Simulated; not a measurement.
**OH on Pb(111): change of the work function**

Aim: the work function of Pb(111) at several coverages of OH (fcc site), and the dipole that each adsorbate carries.

Main program and level: unnamed code; plane-wave DFT, PBE-D3(BJ), built-in PAW.

**1. The starting structure**

The cell holds 4 atoms: 4 Pb. Its edges and angles: a = 3.500 Å, b = 3.500 Å, c = 26.574 Å, α = 90.0°, β = 90.0°, γ = 60.0°. Vacuum lies along c.

Structure file:

```cif
data_structure
_symmetry_space_group_name_H-M 'P 1'
_symmetry_Int_Tables_number 1
_cell_length_a 3.5002
_cell_length_b 3.5002
_cell_length_c 26.5737
_cell_angle_alpha 90.000
_cell_angle_beta 90.000
_cell_angle_gamma 60.000
_cell_volume 281.94
loop_
_atom_site_label
_atom_site_type_symbol
_atom_site_fract_x
_atom_site_fract_y
_atom_site_fract_z
_atom_site_occupancy
Pb1 Pb 0.00000 0.00000 0.33868 1
Pb2 Pb 0.33333 0.33333 0.44623 1
Pb3 Pb 0.66667 0.66667 0.55377 1
Pb4 Pb 0.00000 0.00000 0.66132 1
```

**2. The clean slab**

The bare slab comes first, as the zero from which every change is counted. The two lowest layers are held at bulk places and the upper ones relax. The dipole correction removes the false field that a one-sided slab makes across the periodic vacuum, so each face gets a flat vacuum level of its own.

Input file input.yaml:

```yaml
crystal:
  lattice:
    - [3.5001785669, 0.0, 0.0]
    - [1.7500892834, 3.0312435567, 0.0]
    - [0.0, 0.0, 26.5736514975]
  atoms:
    - { symbol: Pb, position: [0.0, 0.0, 0.3386813438] }
    - { symbol: Pb, position: [0.3333333333, 0.3333333333, 0.4462271146] }
    - { symbol: Pb, position: [0.6666666667, 0.6666666667, 0.5537728854] }
    - { symbol: Pb, position: [0.0, 0.0, 0.6613186562] }
kpoints:
  mp_grid: { grid: [10, 10, 1] }
hamiltonian:
  xc: pbe
  dispersion: d3bj
scf:
  occupations: { method: fermi_dirac, width: 0.1 }
  convergence: { dr2_threshold: 1.0e-08 }
efield:
  axis: 3
  dipole_correction: true
  ramp_position: 0.97
  ramp_width: 0.06
relax:
  f_tol: 0.02
  max_steps: 60
  constraints: [{ sites: [0, 1] }]
output:
  write_potential: true
  write_density: true
  volumetric_format: npy
```

Launch:

```console
> dft run input.yaml --threads 4 --pin off --max-ram 12288MiB --backend cpu --events-out ev --progress --plain --runs-dir out
```

Numbers of over 12 decimals in the logs are rounded to 6 here.

What it wrote:

```text
Engine: dft, aarch64-unknown-linux-gnu
Pseudopotentials: kind: paw
Pseudopotential: Pb, paw, valence charge 14, recommended cutoff 420 eV (normal), Pb.paw
Functional definition: PBE
  parameter kappa = 0.804
  parameter beta = 0.066725
  exchange = pbe_x(kappa = kappa, mu = beta*pi^2/3)
  correlation = pbe_c(beta = beta)
Crystal: 4 atoms, lattice volume = 281.944 Å³
Basis set: ecut = 420 eV, 5471 PW (Γ), exchange–correlation on 48×48×360 points (8 copies of the dense FFT grid, shifted against one another)
Bands: 34, of which v1, the nominal top of the filled ones, is band 28 counted from 1 (27 counted from 0)
Symmetry: 6 space group operations
k-points: 14 of 100 (time reversal used)
Non-local potential: Pb, projectors of the file, l = 0: 2, l = 1: 2, l = 2: 2, l = 3: 2
PAW form: soft (Blöchl's): semilocal exchange-correlation on the pseudo side does not see the compensation charge
PAW one-centre angular grid: Pb, 590 points (default); XC on 64 Gauss nodes
Initial density: superposition of atomic densities (neutral atoms: chi_scale 0, normalization atom), corrected by the library's trained network
Initial wavefunctions: pseudopotential atomic-orbital guess
Functional: x = pbe(κ = 0.804, μ = 0.219515), c = pbe(β = 0.066725)
SCF iter   1: F=—  HF=-47626.602313 eV  |F-HF|=—  |Δ(HF+E_count)|=         —  Δρ=8.70e-4  dr2=1.64e-2  ethr=1.77e-3  p=0.000 e·Å  D=7.27e-14 V/Å  ΔV_dip=-0.00 eV  dr2_dipole=1.42e-8  V_vac-E_F(+/−)=3.69/3.69 eV  ⟨swp⟩=8.6  Hψ=2271  notcnv=0
efield: sawtooth ramp at fractional position 0.9700 (set: `efield.ramp_position`, or a place that a band, a saddle search or an elastic batch's reference lends), width 0.0600; the density the first Hamiltonian is built on has a dipole p = 0.000 e·Å; the dipole correction subtracts the counter field D = 7.27e-14 V/Å, which shifts the + side's vacuum level by -0.00 eV against the − side's; the planar-averaged density in the ramp window peaks in size at 1.4e-5 e/Å³
preconditioner: auto → LDOS  [metal: Δε(μ)=0.119 eV  Ē_g=15.837 eV  σ=0.100 eV  W_gap=0.29  n_scr=22 (ndim 8)  ℏωp=16.5 eV  f_vac=0.523  D(μ)=2.04/eV (n_scr^D=8)  β→1.0]
SCF iter   2: F=—  HF=-47626.603538 eV  |F-HF|=—  |Δ(HF+E_count)|=   1.23e-3  Δρ=6.22e-4  dr2=3.26e-3  ethr=2.93e-5  p=0.000 e·Å  D=2.41e-5 V/Å  ΔV_dip=-0.00 eV  dr2_dipole=1.57e-8  V_vac-E_F(+/−)=3.71/3.71 eV  ⟨swp⟩=2.4  Hψ=1031  notcnv=0  defer=2
SCF iter   3: F=—  HF=-47626.603214 eV  |F-HF|=—  |Δ(HF+E_count)|=   3.24e-4  Δρ=3.15e-4  dr2=1.03e-3  ethr=5.82e-6  p=0.000 e·Å  D=4.07e-6 V/Å  ΔV_dip=-0.00 eV  dr2_dipole=1.54e-10  V_vac-E_F(+/−)=3.73/3.73 eV  ⟨swp⟩=2.0  Hψ=881  notcnv=0  defer=2
SCF iter   4: F=—  HF=-47626.603083 eV  |F-HF|=—  |Δ(HF+E_count)|=   1.31e-4  Δρ=9.47e-5  dr2=9.45e-5  ethr=1.84e-6  p=-0.000 e·Å  D=-1.24e-6 V/Å  ΔV_dip=0.00 eV  dr2_dipole=4.55e-11  V_vac-E_F(+/−)=3.73/3.73 eV  ⟨swp⟩=2.5  Hψ=868  notcnv=0  defer=2
SCF iter   5: F=—  HF=-47626.603061 eV  |F-HF|=—  |Δ(HF+E_count)|=   2.28e-5  Δρ=2.05e-5  dr2=3.50e-6  ethr=1.69e-7  p=-0.000 e·Å  D=-6.22e-7 V/Å  ΔV_dip=0.00 eV  dr2_dipole=4.54e-12  V_vac-E_F(+/−)=3.73/3.73 eV  ⟨swp⟩=2.6  Hψ=882  notcnv=0  defer=2
SCF iter   6: F=—  HF=-47626.603100 eV  |F-HF|=—  |Δ(HF+E_count)|=   3.98e-5  Δρ=3.00e-6  dr2=6.08e-8  ethr=6.25e-9  p=-0.000 e·Å  D=-2.85e-7 V/Å  ΔV_dip=0.00 eV  dr2_dipole=2.04e-13  V_vac-E_F(+/−)=3.73/3.73 eV  ⟨swp⟩=2.5  Hψ=900  notcnv=0  defer=2
SCF iter   7: F=-47626.603100 eV  HF=-47626.603100 eV  |F-HF|=3.23e-9  |Δ(HF+E_count)|=   1.63e-8  Δρ=1.16e-6  dr2=8.88e-9  ethr=1.79e-11  p=-0.000 e·Å  D=-2.10e-8 V/Å  ΔV_dip=0.00 eV  dr2_dipole=3.24e-13  V_vac-E_F(+/−)=3.73/3.73 eV  ⟨swp⟩=9.6  Hψ=3433  notcnv=0
SCF 1 converged in 7 iterations: F = -47626.603100 eV  dr2 = 8.88e-9
  greatest PAW one-centre occupation: 0.978 electrons in one spin orbital (limit 2), on the Pb atom at site 0 (counted from 0), in its partial waves of l = 2
relax step   1: F+E_penalty+E_count = -47626.60310044 eV  Δ(F+E_penalty+E_count) = +0.000e0 eV  max|allowed force component| = 1.746e-1 eV/Å  Δτ_max = 0.0000 Å  (7 SCF iters, accepted)
Initial density: handed on by an earlier stage of this run
Initial wavefunctions: those handed on with the density
iter 1 solved again at ethr=5.62e-6 eV; its pass at ethr=3.10e-3 eV (dr2=3.15e-3 eV) is discarded
SCF iter   1: F=—  HF=-47626.609792 eV  |F-HF|=—  |Δ(HF+E_count)|=         —  Δρ=4.07e-4  dr2=3.60e-3  ethr=5.62e-6  p=-0.000 e·Å  D=-2.35e-8 V/Å  ΔV_dip=0.00 eV  dr2_dipole=9.30e-4  V_vac-E_F(+/−)=3.75/3.75 eV  ⟨swp⟩=2.4  Hψ=1687  notcnv=0  defer=1
efield: sawtooth ramp at fractional position 0.9700 (set: `efield.ramp_position`, or a place that a band, a saddle search or an elastic batch's reference lends), width 0.0600; the density the first Hamiltonian is built on has a dipole p = -0.000 e·Å; the dipole correction subtracts the counter field D = -2.35e-8 V/Å, which shifts the + side's vacuum level by +0.00 eV against the − side's; the planar-averaged density in the ramp window peaks in size at 3.5e-7 e/Å³
preconditioner: auto → LDOS  [metal: Δε(μ)=0.098 eV  Ē_g=15.847 eV  σ=0.100 eV  W_gap=0.24  n_scr=22 (ndim 8)  ℏωp=16.5 eV  f_vac=0.525  D(μ)=2.09/eV (n_scr^D=8)  β→1.0]
SCF iter   2: F=—  HF=-47626.609537 eV  |F-HF|=—  |Δ(HF+E_count)|=   2.55e-4  Δρ=1.33e-4  dr2=9.27e-5  ethr=5.62e-6  p=-0.001 e·Å  D=-4.82e-4 V/Å  ΔV_dip=0.01 eV  dr2_dipole=1.40e-5  V_vac-E_F(+/−)=3.77/3.76 eV  ⟨swp⟩=1.7  Hψ=496  notcnv=0  defer=1
SCF iter   3: F=—  HF=-47626.609542 eV  |F-HF|=—  |Δ(HF+E_count)|=   4.91e-6  Δρ=7.69e-5  dr2=3.96e-5  ethr=1.66e-7  p=-0.001 e·Å  D=-3.79e-4 V/Å  ΔV_dip=0.01 eV  dr2_dipole=3.58e-6  V_vac-E_F(+/−)=3.77/3.76 eV  ⟨swp⟩=2.0  Hψ=881  notcnv=0  defer=1
SCF iter   4: F=—  HF=-47626.609535 eV  |F-HF|=—  |Δ(HF+E_count)|=   6.61e-6  Δρ=2.54e-5  dr2=2.60e-6  ethr=7.07e-8  p=-0.000 e·Å  D=-2.97e-4 V/Å  ΔV_dip=0.01 eV  dr2_dipole=1.38e-7  V_vac-E_F(+/−)=3.77/3.76 eV  ⟨swp⟩=2.0  Hψ=862  notcnv=0  defer=1
SCF iter   5: F=—  HF=-47626.609567 eV  |F-HF|=—  |Δ(HF+E_count)|=   3.20e-5  Δρ=5.36e-6  dr2=9.75e-8  ethr=4.63e-9  p=-0.001 e·Å  D=-3.27e-4 V/Å  ΔV_dip=0.01 eV  dr2_dipole=6.02e-10  V_vac-E_F(+/−)=3.77/3.76 eV  ⟨swp⟩=2.0  Hψ=863  notcnv=0  defer=1
SCF iter   6: F=—  HF=-47626.609567 eV  |F-HF|=—  |Δ(HF+E_count)|=   5.35e-8  Δρ=1.77e-6  dr2=2.97e-8  ethr=1.79e-11  p=-0.001 e·Å  D=-3.30e-4 V/Å  ΔV_dip=0.01 eV  dr2_dipole=8.26e-9  V_vac-E_F(+/−)=3.77/3.76 eV  ⟨swp⟩=9.9  Hψ=3511  notcnv=0
SCF iter   7: F=-47626.609567 eV  HF=-47626.609567 eV  |F-HF|=8.37e-10  |Δ(HF+E_count)|=   4.45e-9  Δρ=3.70e-7  dr2=3.80e-10  ethr=1.79e-11  p=-0.001 e·Å  D=-3.28e-4 V/Å  ΔV_dip=0.01 eV  dr2_dipole=4.51e-12  V_vac-E_F(+/−)=3.77/3.76 eV  ⟨swp⟩=8.8  Hψ=3092  notcnv=0
SCF 2 converged in 7 iterations: F = -47626.609567 eV  dr2 = 3.80e-10
relax step   2: F+E_penalty+E_count = -47626.60956706 eV  Δ(F+E_penalty+E_count) = -6.467e-3 eV  max|allowed force component| = 2.872e-2 eV/Å  Δτ_max = 0.0369 Å  (7 SCF iters, accepted)
SCF iter   1: F=—  HF=-47626.609722 eV  |F-HF|=—  |Δ(HF+E_count)|=         —  Δρ=8.10e-5  dr2=1.64e-4  ethr=2.35e-6  p=-0.001 e·Å  D=-3.28e-4 V/Å  ΔV_dip=0.01 eV  dr2_dipole=4.68e-5  V_vac-E_F(+/−)=3.77/3.76 eV  ⟨swp⟩=3.3  Hψ=1201  notcnv=0  defer=6
efield: sawtooth ramp at fractional position 0.9700 (set: `efield.ramp_position`, or a place that a band, a saddle search or an elastic batch's reference lends), width 0.0600; the density the first Hamiltonian is built on has a dipole p = -0.001 e·Å; the dipole correction subtracts the counter field D = -3.28e-4 V/Å, which shifts the + side's vacuum level by +0.01 eV against the − side's; the planar-averaged density in the ramp window peaks in size at 3.9e-7 e/Å³
preconditioner: auto → LDOS  [metal: Δε(μ)=0.093 eV  Ē_g=15.848 eV  σ=0.100 eV  W_gap=0.23  n_scr=22 (ndim 8)  ℏωp=16.5 eV  f_vac=0.525  D(μ)=2.10/eV (n_scr^D=8)  β→1.0]
SCF iter   2: F=—  HF=-47626.609711 eV  |F-HF|=—  |Δ(HF+E_count)|=   1.13e-5  Δρ=2.60e-5  dr2=3.90e-6  ethr=2.92e-7  p=-0.001 e·Å  D=-4.48e-4 V/Å  ΔV_dip=0.01 eV  dr2_dipole=5.72e-7  V_vac-E_F(+/−)=3.78/3.76 eV  ⟨swp⟩=1.4  Hψ=602  notcnv=0  defer=6
SCF iter   3: F=—  HF=-47626.609728 eV  |F-HF|=—  |Δ(HF+E_count)|=   1.71e-5  Δρ=1.51e-5  dr2=1.57e-6  ethr=6.96e-9  p=-0.001 e·Å  D=-4.14e-4 V/Å  ΔV_dip=0.01 eV  dr2_dipole=1.02e-7  V_vac-E_F(+/−)=3.77/3.76 eV  ⟨swp⟩=2.0  Hψ=871  notcnv=0  defer=6
SCF iter   4: F=—  HF=-47626.609728 eV  |F-HF|=—  |Δ(HF+E_count)|=   3.32e-7  Δρ=4.90e-6  dr2=1.02e-7  ethr=2.80e-9  p=-0.001 e·Å  D=-4.01e-4 V/Å  ΔV_dip=0.01 eV  dr2_dipole=5.58e-9  V_vac-E_F(+/−)=3.77/3.76 eV  ⟨swp⟩=2.0  Hψ=863  notcnv=0  defer=6
SCF iter   5: F=-47626.609728 eV  HF=-47626.609728 eV  |F-HF|=4.10e-9  |Δ(HF+E_count)|=   4.11e-8  Δρ=1.04e-6  dr2=3.74e-9  ethr=1.79e-11  p=-0.001 e·Å  D=-4.06e-4 V/Å  ΔV_dip=0.01 eV  dr2_dipole=3.92e-11  V_vac-E_F(+/−)=3.77/3.76 eV  ⟨swp⟩=9.6  Hψ=3424  notcnv=0
SCF 3 converged in 5 iterations: F = -47626.609728 eV  dr2 = 3.74e-9
relax step   3: F+E_penalty+E_count = -47626.60972756 eV  Δ(F+E_penalty+E_count) = -1.605e-4 eV  max|allowed force component| = 2.132e-3 eV/Å  Δτ_max = 0.0073 Å  (5 SCF iters, accepted)
NSCF: frozen V_eff on 14 k-points
the band table was solved once a step of the walk had ended and its energy, with any forces and stress, was formed, with the checks that follow a solve (2387 applications of the Hamiltonian). They found nothing against the state; the energy, forces and stress were not computed again (output.eigenvalues in the input reference)
WARN: The input density's exchange-correlation potential varies sharply where the density is thin. Do not read a vacuum level from v_tot or v_xc, or from such a field of the output density. On a cell that repeats whose density bears no net charge and no dipole along the vacuum's axis use v_es (v_loc + v_h of the components); under efield.dipole_correction with no amplitude use v_es + v_field, which holds any external [...]
SCF converged after 5 iterations
Free energy (F): -47626.609728 eV
Harris-Foulkes:  -47626.609728 eV  (|F-HF|=4.10e-9)
Internal energy: -47626.541671 eV  (E = F + TS)
E sigma→0 (E₀):  -47626.575699 eV
Entropy (-TS):   -0.068057 eV (-17.014 meV/atom)
Fermi energy:    2.573788 eV
Dipole field:    D = -0.000399 V/Å  (p = -0.000622 e·Å, saw-weighted, corrected)
Work function:   Φ+ = 3.7742 eV   Φ− = 3.7636 eV
Levels:          The Fermi level and band energies are counted from a zero that moves with the ramp; work functions are not
--- Per-component energies (eV) ---
  E_band       = -613.948058
  E_kinetic    = 1154.506383
  E_local      = -44041.816261  (includes V_loc(G=0)·N_el)
  E_nonlocal   = 1398.061282
  E_hartree    = 21371.362168
  E_xc         = -882.228271
  E_vxc        = -528.714300  (∫ρ·V_xc dr)
  E_paw        = -41622.061998  (= ΣΔE_a)
  E_vpaw       = -1338.707243  (= ΣTr[D̂ρ^β])
  E_aug_tail   = 0.000194  (compensation charges beyond the density's cutoff)
  E_efield     = 0.000000  (sawtooth field / dipole correction)
  E_vefield    = -0.000003  (∫n·V_field dr)
  E_ewald      = 14996.908476
  E_disp       = -1.273644  (pairwise vdW)
  E_smearing   = -0.068057  (= −TS)
  E_closure    = -0.000000  (closes the sum)
  Σ components = -47626.609728   (vs F -47626.609728, Δ=0.00e0)
--- Forces (eV/Å), atoms counted from 1 ---
  atom   1  Pb     0.00000000     0.00000000     0.12796239
  atom   2  Pb    -0.00000000    -0.00000000    -0.12850386
  atom   3  Pb     0.00000000     0.00000000    -0.00159455
  atom   4  Pb    -0.00000000    -0.00000000     0.00213204
  max |Σ_I F_I| component: 3.98e-6 eV/Å
--- Band table (eV; the first three rows and the last of 14) ---
  k-point 0: bands = [... 24 lower, -0.8438, 1.0718, 3.5858, 5.5449, 6.1156, 7.0264, 7.0531, 8.3606, ... 2 higher]
  k-point 1: bands = [... 24 lower, -0.6543, 1.2287, 3.6900, 5.6575, 6.2524, 6.6250, 6.9667, 7.1713, ... 2 higher]
  k-point 2: bands = [... 24 lower, -0.1075, 1.6395, 3.4891, 4.2422, 4.6307, 5.4373, 6.0041, 6.4867, ... 2 higher]
  k-point 13: bands = [... 24 lower, 0.1138, 0.1784, 0.7528, 1.0069, 1.2153, 1.8708, 2.5081, 2.8816, ... 2 higher]
--- Relaxed structure (3 steps of the walk, 3 accepted, 0 SCFs on fresh bases) ---
  F+E_penalty+E_count = -47626.60972756 eV   max|allowed force component| = 2.132e-3 eV/Å
  atoms:
    - { symbol: Pb, position: [0.0, 0.0, 0.3386813438] }
    - { symbol: Pb, position: [0.333333, 0.333333, 0.4462271146] }
    - { symbol: Pb, position: [0.666667, 0.666667, 0.555380] }
    - { symbol: Pb, position: [0, 0, 0.659688] }
```

Wall time 8 s (4 threads of Arm Neoverse V2, shared host); peak memory 0.57 GiB.

Relaxation path:

```csv
step,energy less that of the first step (eV),largest force component (eV/Å)
1,0.0000,0.1746
2,-0.0065,0.0287
3,-0.0066,0.0021
```

The run keeps the 6 symmetry operations that it works with, so distortions that break them were not tested.

The atoms that moved most (Å):

```csv
atom,dx,dy,dz,length
Pb4,0.000,0.000,-0.043,0.043
Pb3,0.000,0.000,0.043,0.043
```

Final coordinates:

```cif
data_structure
_symmetry_space_group_name_H-M 'P 1'
_symmetry_Int_Tables_number 1
_cell_length_a 3.5002
_cell_length_b 3.5002
_cell_length_c 26.5737
_cell_angle_alpha 90.000
_cell_angle_beta 90.000
_cell_angle_gamma 60.000
_cell_volume 281.94
loop_
_atom_site_label
_atom_site_type_symbol
_atom_site_fract_x
_atom_site_fract_y
_atom_site_fract_z
_atom_site_occupancy
Pb1 Pb 0.00000 0.00000 0.33868 1
Pb2 Pb 0.33333 0.33333 0.44623 1
Pb3 Pb 0.66667 0.66667 0.55538 1
Pb4 Pb 0.00000 0.00000 0.65969 1
```

This step gave:

```yaml
energy_at_zero_smearing: -47626.5757 eV
work_function_upper_face: 3.774 eV
dipole_along_the_normal: -6.22e-4 e·Å
```

Running mean over 2.858 Å of the planar mean; the ramp of the sawtooth is left out. Table of electron's electrostatic potential energy less the Fermi level by z:

z (Å), electron's electrostatic potential energy less the Fermi level (eV) and a bar from the least value:
```
      3.5       3.76 ##############################
      4.0       3.76 ##############################
      4.5       3.76 ##############################
      5.0       3.75 ##############################
      5.5       3.72 ##############################
      6.0       3.61 #############################
      6.5       3.25 ############################
      7.0       1.93 ########################
      7.5      -0.56 #################
      8.0      -3.18 #########
      8.5      -4.90 ###
      9.0      -5.37 ##
      9.5      -5.45 ##
     10.0      -5.48 #
     10.5      -5.49 #
     11.0      -5.50 #
     11.5      -5.49 #
     12.0      -5.48 #
     12.5      -5.41 ##
     13.0      -5.30 ##
     13.5      -5.30 ##
     14.0      -5.37 ##
     14.5      -5.49 #
     15.0      -5.57 #
     15.5      -5.81 
     16.0      -5.95 
     16.5      -5.91 
     17.0      -5.65 #
     17.5      -5.42 ##
     18.0      -4.96 ###
     18.5      -3.32 ########
     19.0      -0.71 ################
     19.5       1.83 ########################
     20.0       3.22 ############################
     20.5       3.61 #############################
     21.0       3.72 ##############################
     21.5       3.76 ##############################
     22.0       3.77 ##############################
     22.5       3.77 ##############################
     23.0       3.77 ##############################
```

The relaxation took 3 steps and lowered the energy by 0.0066 eV; the largest force on the free atoms ends at 0.0021 eV/Å.

The work function of the upper face is 3.77 eV.

(Continued in part 2 of 5.)

[Logs are printed without paths, hosts, clocks, repeated set-up lines and the standing remarks that a program may print on its own settings, such as how far it seeks lower states.]

[Hosts, paths, dates, database ids (printed as entryN), source tags and the programs' standing remarks are cut or masked in the printed files.]

[Maps of the electrostatic potential energy from the program leave out the sawtooth potential of an applied field or a dipole correction, so their vacuum need not be flat; planar profiles and work functions include it.]
